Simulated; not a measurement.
# Relaxation: SrBr2

The input file (plane waves):

```yaml
crystal:
  lattice:
    - [0.0, 3.660011, 3.660011]
    - [3.660011, 0.0, 3.660011]
    - [3.660011, 3.660011, 0.0]
  atoms:
    - { symbol: Sr, position: [0.0, 0.0, 0.0] }
    - { symbol: Br, position: [0.25, 0.25, 0.25] }
    - { symbol: Br, position: [0.75, 0.75, 0.75] }
  symmetry: { tolerance: 0.0003 }
kpoints:
  mp_grid: { grid: [4, 4, 4], shift: [0.5, 0.5, 0.5] }
magnetization:
  spin_polarized: false
scf:
  occupations: { method: cold, width: 0.1 }
hamiltonian:
  pseudopotentials: { kind: paw }
  xc: pbe
basis:
  ecutwfc: 420
  xc_grid: 3
output:
  forces: true
  stress: true
  eigenvalues: true
relax:
  max_steps: 40
  cell: {}
```

Launch command:

```bash
dft run input.yaml --threads 1 --pin off --max-ram 2560MiB --backend cpu --events-out ev --progress --plain --runs-dir out
```

Origin of the cell: a known structure type with other elements, at an estimated volume, so it need not be a known compound.

Output (shortened):

```
Warning: crystal.symmetry: narrowed to the stabiliser of the k-point mesh — unitary ops 48 → 12; excluded 36 operations that carry a point of the 4×4×4 mesh (shift [0.5, 0.5, 0.5]) off the me […]
Pseudopotentials: kind: paw
Pseudopotential: Sr, paw, valence charge 10, recommended cutoff 420 eV (normal), Sr.paw
Pseudopotential: Br, paw, valence charge 7, recommended cutoff 420 eV (normal), Br.paw
Functional definition: PBE
  exchange = pbe_x(kappa = kappa, mu = beta*pi^2/3)
  correlation = pbe_c(beta = beta)
Crystal: 3 atoms, lattice volume = 98.057 Å³
Basis set: ecut = 420 eV, 1917 PW (Γ), exchange–correlation on 108×108×108 points (27 copies of the dense FFT grid, shifted against one another)
Bands: 16, of which v1, the nominal top of the filled ones, is band 12 counted from 1 (11 counted from 0)
Symmetry: 12 space group operations
k-points: 10 of 64
[… 4 lines left out …]
Initial density: superposition of atomic densities (neutral atoms: chi_scale 0, normalization atom), corrected by the library's trained network
Functional: x = pbe(κ = 0.804, μ = 0.219515), c = pbe(β = 0.066725)
SCF iter   1: F=—  HF=-9116.969304 eV  Δρ=5.66e-4  dr2=4.33e-4
SCF iter   2: F=—  HF=-9116.970487 eV  S|Δr|=    0.00e0  Δρ=2.22e-4  dr2=3.58e-5
SCF iter   3: F=—  HF=-9116.970626 eV  S|Δr|=    0.00e0  Δρ=7.83e-5  dr2=3.90e-6
SCF iter   4: F=-9116.970654 eV  HF=-9116.970653 eV  S|Δr|=    0.00e0  Δρ=6.50e-6  dr2=6.08e-8
relax step   1: F+E_penalty+E_count = -9116.970654 eV  Δ(F+E_penalty+E_count) = +0.000e0 eV  max|allowed force component| = 5.834e-5 eV/Å  Δτ_max = 0.0000 Å  P = +1.681 GPa  Ω = 98.057 Å³  (4 […]
relax step   2: F+E_penalty+E_count = -9116.997157 eV  Δ(F+E_penalty+E_count) = -2.650e-2 eV  max|allowed force component| = 2.837e-6 eV/Å  Δτ_max = 0.0000 Å  P = +0.175 GPa  Ω = 102.834 Å³ […]
relax step   3: F+E_penalty+E_count = -9116.997479 eV  Δ(F+E_penalty+E_count) = -3.216e-4 eV  max|allowed force component| = 3.157e-7 eV/Å  Δτ_max = 0.0000 Å  P = +0.016 GPa  Ω = 103.420 Å³ […]
relax step   4: F+E_penalty+E_count = -9116.997691 eV  Δ(F+E_penalty+E_count) = -2.125e-4 eV  max|allowed force component| = 5.828e-7 eV/Å  Δτ_max = 0.0000 Å  P = +0.013 GPa  Ω = 103.420 Å³  stress off target by 1.33e-2 GPa […]
SCF 4 converged in 4 iterations: F = -9116.997691 eV  dr2 = 2.50e-11
basis re-selected at this cell: Δ(F+E_penalty+E_count) = -2.125e-4 eV, ΔP = -0.002 GPa vs the last step (what re-selecting the basis moved, of the pressure what is left beyond the Pulay corre […]
SCF converged after 4 iterations
Stability not checked: this state was not tested for a lower state beside it, because cold or Methfessel-Paxton smearing, or corrected tetrahedra, fill the levels in a way that the test cannot read (fill_not_monotonic; […]
Free energy (F): -9116.997691 eV
Harris-Foulkes:  -9116.997691 eV  (|F-HF|=3.27e-11)
Internal energy: -9116.997691 eV  (E = F + TS)
E sigma→0 (E₀):  -9116.997691 eV
Fermi energy:    5.370635 eV
--- Per-component energies (eV) ---
  E_band       = -156.770281
  E_kinetic    = 511.738591
  E_local      = -1188.554827  (includes V_loc(G=0)·N_el)
  E_nonlocal   = 342.393925
  E_hartree    = 305.911487
  E_xc         = -703.309055
  E_vxc        = -370.370455  (∫ρ·V_xc dr)
  E_paw        = -7187.831394  (= ΣΔE_a)
  E_vpaw       = -63.800555  (= ΣTr[D̂ρ^β])
  E_aug_tail   = -0.000001  (compensation charges beyond the density's cutoff)
  E_ewald      = -1197.346417
  E_smearing   = 0.000000  (= −TS)
  Σ components = -9116.997691   (vs F -9116.997691, Δ=0.00e0)
--- Forces (eV/Å), atoms counted from 1 ---
  atom   1  Sr     0.000000     0.000000     0.000000
  atom   2  Br    -0.000001    -0.000001    -0.000001
  atom   3  Br     0.000001     0.000001     0.000001
  max |Σ_I F_I| component: 0.00e0 eV/Å
--- Stress (GPa, compression-positive) ---
        0.013264       0.000007       0.000007
        0.000007       0.013264       0.000007
        0.000007       0.000007       0.013264
  P = ⅓ Tr σ = 0.0133 GPa (0.133 kbar)
--- Relaxed structure (3 steps of the walk, 3 accepted, 1 SCFs on fresh bases) ---
  F+E_penalty+E_count = -9116.997691 eV   max|allowed force component| = 5.828e-7 eV/Å   (the final SCF, on the basis selected at the relaxed cell)
  cell:  # Å, volume = 103.4203 Å³
    - [1.343e-5, 3.725569, 3.725569]
    - [3.725569, 1.343e-5, 3.725569]
    - [3.725569, 3.725569, 1.343e-5]
  atoms:
    - { symbol: Sr, position: [0.0, 0.0, 0.0] }
    - { symbol: Br, position: [0.249998, 0.249998, 0.249998] }
    - { symbol: Br, position: [0.750002, 0.750002, 0.750002] }
```

Caveats: the k mesh keeps only part of the crystal's symmetry; the relaxation held the start's symmetry, so the end may be a saddle point.

Time: 4.9 s on 1 thread of Arm Neoverse V2, on a shared host, peak memory 0.36 GiB, from the program's own first density.
